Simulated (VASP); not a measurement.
## LiHg: single point with PBE

LiHg:

```
Li Hg
1.0
     3.33160    0.00000    0.00000
    -1.66580    2.88525    0.00000
     0.00000    0.00000    4.28866
Li Hg
1 1
Direct
  0.00000 0.00000 0.50000
  0.66667 0.33333 0.00000
```

The cell was built by a generator and needn't be a form met in nature.

```json
{
  "Program": "VASP 6.6.1",
  "Task": "single point",
  "Functional": "PBE",
  "Potentials or basis": "VASP PAW PBE potentials, release 64 (Li_sv, Hg)",
  "Cutoff": "520 eV",
  "k mesh": "9 × 9 × 6",
  "Occupations": "fermi-dirac, width 0.05 eV",
  "Spin": "no spin polarisation",
  "Further INCAR settings": "ALGO = Normal; EDIFF = 1e-07; NBANDS = 14"
}
```

```
Band gap on the k mesh : none (metal or under the smearing width)
```

Levels at points of the mesh, in eV from the Fermi level:
```tsv
k point	band 5	band 6	band 7	band 8	band 9	band 10	band 11	band 12
(0.00, 0.00, 0.00)	-7.26	-6.81	-6.81	0.53	4.37	9.74	9.74	12.20
(0.00, 0.00, 0.50)	-6.85	-6.85	-6.38	-2.88	10.73	10.73	11.09	11.76
```

It took 28 s on 1 thread of Intel(R) Xeon(R) Platinum 8488C (Sapphire Rapids), on a shared host, peak memory 0.2 GiB.

 Spin-orbit coupling is left out, which matters for the levels of Hg.
